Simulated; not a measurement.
A crystal relaxed with r2SCAN has space group P6_3/mmc (No. 194) and a = 4.737 Å, c = 5.624 Å.

```json
{"atom": "K", "site": "2c", "x": "0.3333", "y": "0.6667", "z": "0.2500"}
{"atom": "Xx", "site": "2d", "x": "0.6667", "y": "0.3333", "z": "0.2500"}
```

The r2SCAN gap is indirect, 3.72 eV (H to M), below the direct gap of 3.86 eV at L–M (0.50 of the way from L). HSE06 gives an indirect gap of 4.46 eV, from H to M; the least direct gap is 4.58 eV at L–M (0.40 of the way from L). The PBE gap is indirect, 3.49 eV (H to M), below the direct gap of 3.59 eV at L–M (0.40 of the way from L). Meshes: r2SCAN 6×6×4, HSE06 6×6×4, PBE 6×6×4. r2SCAN's ε∞ is 2.3 along all three axes, to this precision.

Question: Which element is Xx?
A. Na
B. Br
C. F
D. H

Answer: D. Xx is H: KH, h-MgO type. K has 5 H at 2.73–2.81 Å; H has 5 K at 2.73–2.81 Å.

No spin polarisation. The prototype was imposed, so other structures may be more stable.

The meshes of the hybrids are coarse, so their gaps aren't converged to the digits shown.

Timing: 8 timed runs behind this (inputs of 4 atoms) needed 3.5 s to 6.4 min of wall time each (median 54 s), on 2 threads (processor not recorded). For example: PBE band structure, 9.7 s; HSE06 single point, 6.4 min. The times give a sense of scale, and aren't a controlled comparison. The program was a development build.
